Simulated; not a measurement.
# (Ca,Sr)F2: orderings on the fluorite lattice

Small ordered supercells, each relaxed with r2SCAN in a plane-wave code; x is the share of Sr. They stand for particular orderings, not for the random alloy. Computed values alone, no measurements; non-magnetic cells, some hypothetical.

- SrCa3F8 (Cmmm, 12 atoms): space group Cmmm (No. 65), orthorhombic; a = 7.812 Å, b = 11.076 Å, c = 3.909 Å in the conventional setting, 14.09 Å³ an atom. Ca has 8 F at 2.36–2.38 Å; F has 2 Ca at 2.34 Å and 2 Sr at 2.45 Å; F has 4 Ca at 2.38–2.41 Å; Ca has 8 F at 2.34–2.41 Å; F has 3 Ca at 2.36–2.38 Å and 1 Sr at 2.47 Å; Sr has 8 F at 2.45–2.47 Å.
- SrCa3F8 (Cmmm, 12 atoms, c): the symmetry is Cmmm (No. 65, orthorhombic); conventional cell a = 7.812 Å, b = 11.076 Å, c = 3.909 Å, 14.09 Å³ an atom. Ca is surrounded by 8 F at 2.34–2.41 Å; F is surrounded by 3 Ca at 2.36–2.38 Å and 1 Sr at 2.47 Å; Sr is surrounded by 8 F at 2.45–2.47 Å; F is surrounded by 4 Ca at 2.38–2.41 Å; F is surrounded by 2 Ca at 2.34 Å and 2 Sr at 2.45 Å; Ca is surrounded by 8 F at 2.36–2.38 Å.
- SrCaF4 (P4/mmm, 6 atoms): it is tetragonal, P4/mmm (No. 123); a = 3.963 Å, c = 5.647 Å in the conventional setting, 14.78 Å³ an atom. Around Ca lie 8 F at 2.39 Å; around F lie 2 Ca at 2.39 Å and 2 Sr at 2.47 Å; around Sr lie 8 F at 2.47 Å.
- SrCaF4 (P4/mmm, 6 atoms, c): it is tetragonal, P4/mmm (No. 123); a = 3.963 Å, c = 5.647 Å in the conventional setting, 14.78 Å³ an atom. Around Sr lie 8 F at 2.47 Å; around F lie 2 Ca at 2.39 Å and 2 Sr at 2.47 Å; around Ca lie 8 F at 2.39 Å.
- SrCaF4 (R-3m, 6 atoms): space group R-3m (No. 166), trigonal; conventional cell a = 3.979 Å, c = 19.409 Å, 14.78 Å³ an atom. Sr has 8 F at 2.47–2.51 Å; F has 3 Ca at 2.41 Å and 1 Sr at 2.51 Å; F has 1 Ca at 2.34 Å and 3 Sr at 2.47 Å; Ca has 8 F at 2.34–2.41 Å.
- Sr3CaF8 (Cmmm, 12 atoms): it is orthorhombic, Cmmm (No. 65); conventional cell a = 8.057 Å, b = 11.422 Å, c = 4.036 Å, 15.48 Å³ an atom. Around Sr lie 8 F at 2.46–2.51 Å; around F lie 1 Ca at 2.39 Å and 3 Sr at 2.49–2.51 Å; around Sr lie 8 F at 2.48–2.51 Å; around F lie 2 Ca at 2.43 Å and 2 Sr at 2.51 Å; around F lie 4 Sr at 2.46–2.48 Å; around Ca lie 8 F at 2.39–2.43 Å.
- Sr3CaF8 (Cmmm, 12 atoms, c): space group Cmmm (No. 65), orthorhombic; a = 8.057 Å, b = 11.422 Å, c = 4.036 Å in the conventional setting, 15.48 Å³ an atom. Sr has 8 F at 2.48–2.51 Å; F has 2 Ca at 2.43 Å and 2 Sr at 2.51 Å; F has 4 Sr at 2.46–2.48 Å; Sr has 8 F at 2.46–2.51 Å; F has 1 Ca at 2.39 Å and 3 Sr at 2.49–2.51 Å; Ca has 8 F at 2.39–2.43 Å.

d is direct, i indirect.
```csv
cell,x,volume (Å³/atom),"gap, PBE (eV)","gap, r2SCAN (eV)","gap, HSE06 (eV)"
"SrCa3F8 (Cmmm, 12 atoms)",0.250,14.09,7.13 d (Γ),7.76 d (Γ),9.19 d (Γ)
"SrCa3F8 (Cmmm, 12 atoms, c)",0.250,14.09,7.13 d (Γ),7.76 d (Γ),9.19 d (Γ)
"SrCaF4 (P4/mmm, 6 atoms)",0.500,14.78,6.99 i (M → Γ),7.60 i (M → Γ),9.06 i (M → Γ)
"SrCaF4 (P4/mmm, 6 atoms, c)",0.500,14.78,6.99 i (M → Γ),7.60 i (M → Γ),9.06 i (M → Γ)
"SrCaF4 (R-3m, 6 atoms)",0.500,14.78,6.99 i (F → Γ),7.62 i (F → Γ),9.04 i (F → Γ)
"Sr3CaF8 (Cmmm, 12 atoms)",0.750,15.48,6.90 d (Γ),7.52 d (Γ),8.94 d (Γ)
"Sr3CaF8 (Cmmm, 12 atoms, c)",0.750,15.48,6.90 d (Γ),7.52 d (Γ),8.94 d (Γ)
```

The meshes of the hybrids are coarse, so their gaps aren't converged to the digits shown.

Wall times with 6 to 12 atoms in the input: r2SCAN single point (7 runs), 4.6 to 33 s each on 2 threads, plus one NVIDIA H100 GPU for 4 of the runs; PBE band structure (7 runs), 3.9 to 30 s each on 2 threads, plus one NVIDIA H100 GPU for 4 of the runs; PBE relaxation (7 runs), 6.1 to 19 s each on 2 threads, plus one NVIDIA H100 GPU for 4 of the runs; r2SCAN relaxation (7 runs), 9.4 to 31 s each on 2 threads, plus one NVIDIA H100 GPU for 4 of the runs; HSE06 single point (7 runs), 23 to 96 s each on one NVIDIA H100 GPU, with 2 threads. They ran on 2 threads of AMD EPYC 7R13 (Zen 3), plus one NVIDIA H100 GPU for 23 of the runs. The times give a sense of scale, and aren't a controlled comparison. The hosts were shared, so the times are rough. The program was a development build.
